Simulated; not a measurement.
**Trial structures of CsYb3Ta2W: starts and ends**

Theory: DFT PBE, scalar-relativistic, plane waves, PAW. All cells share a 420 eV cutoff and Γ-centred k meshes spaced about 0.3 Å⁻¹ or finer (0.25 for metals, 2π included). Collinear spin in cells that started with moments and kept them past the coarse steps, no spin elsewhere.

Each guess was relaxed in cell and atoms at zero pressure, within the symmetry of its start. These are static total energies at zero pressure. Coordination counts all near atoms (those within 1.25 times the shortest distance at each site; a plus sign parts nearer from farther groups; a slash parts the counts of unlike sites).

| guess | made from | start group | V start (Å³/atom) | end group | V end (Å³/atom) | coordination at the end | gap on mesh (eV) | largest moment (μB) | E over the lowest end (meV/atom) |
| --- | --- | --- | --- | --- | --- | --- | --- | --- | --- |
| 1 | random cell | P4/mmm | 28.5 | P4/mmm | 39.8 | Cs 6, Yb 4/4+2, Ta 2, W 4 | 0 | - | 0 |
| 2 | random cell | Cmmm | 25.4 | ? | ? | ? | ? | ? | ? |
| 3 | InCo3SnS2 type | R-3m | 20.9 | R-3m | 26.5 | Cs 6+6, Yb 10, Ta 1, W 2 | 0 | 0.0 | 18 |
| 4 | random cell | P-6m2 | 29.8 | P-6m2 | 28.4 | Cs 6, Yb 6/1+7, Ta 3+6, W 8 | 0 | 1.0 | 165 |

Guess 2 as it starts:

```
Cs Yb Ta W
1.0
     2.71887   -4.17825    0.00000
     2.71887    4.17825    0.00000
     0.00000    0.00000    7.82701
Cs Yb Ta W
1 3 2 1
Direct
  0.50000 0.50000 0.00000
  0.00000 0.50000 0.50000
  0.50000 0.00000 0.50000
  0.50000 0.50000 0.50000
  0.00000 0.00000 0.83097
  0.00000 0.00000 0.16903
  0.00000 0.00000 0.50000
```

Task: Predict the end of this guess and its energy over the lowest end.

Result: It ends in space group Cmmm (No. 65), with a = 6.682 Å, b = 10.803 Å, c = 7.316 Å, 37.7 Å³/atom and no gap, without spin. It lies 168 meV/atom over the lowest end, within the noise of guess 4 and so the highest of the set. Counting all near atoms, this end has Cs 6, Yb 8/6+4, Ta 2, W 2 and the lowest (guess 1) has Cs 6, Yb 4/4+2, Ta 2, W 4.

```yaml
crystal:
  lattice:
    - [3.34124, -5.40133, 0.00000]
    - [3.34124, 5.40133, 0.00000]
    - [0.00000, 0.00000, 7.31629]
  atoms:
    - { symbol: Cs, position: [0.50000, 0.50000, 0.00000] }
    - { symbol: Yb, position: [0.00000, 0.50000, 0.50000] }
    - { symbol: Yb, position: [0.50000, 0.00000, 0.50000] }
    - { symbol: Yb, position: [0.50000, 0.50000, 0.50000] }
    - { symbol: Ta, position: [0.00000, 0.00000, 0.82401] }
    - { symbol: Ta, position: [0.00000, 0.00000, 0.17599] }
    - { symbol: W, position: [0.00000, 0.00000, 0.50000] }
```

Energies over the elements count from the elements' standard structures at the same level, with no fitted energy shifts.

Task: Is the lowest end bound against the elements?

Result: No: its formation energy is +1.28 eV/atom. A positive value: parting into the elements would lower its energy.

The k mesh leaves some 4 meV/atom of noise in the energy of each metallic cell. Spin–orbit coupling, which can matter for Ta and W, is left out. The 4f shell of Yb is treated without a Hubbard U. Another magnetic order may lie lower. The P4/mmm cell has imaginary phonons, to 97i cm⁻¹ on its k mesh, which in a cell without a gap can be an artefact. Without a clear test, and held by symmetry: R-3m, P-6m2 and Cmmm. A lower structure may well exist outside this small set. Some candidate types were left out of the draw beforehand, so a known form may be missing.

Run times: 8 of the runs behind this (PBE cell relaxation; inputs of 7 atoms) took 2.1 to 11 min of wall time each (median 5.8 min), on one thread of Intel Xeon Platinum 8259CL (Skylake/Cascade Lake). Launch command: `dft run input.yaml --threads 1 --pin off --max-ram 2560MiB --backend cpu --events-out ev --progress --plain --runs-dir out`. The hosts were shared, so the times are rough. The program was a development build.
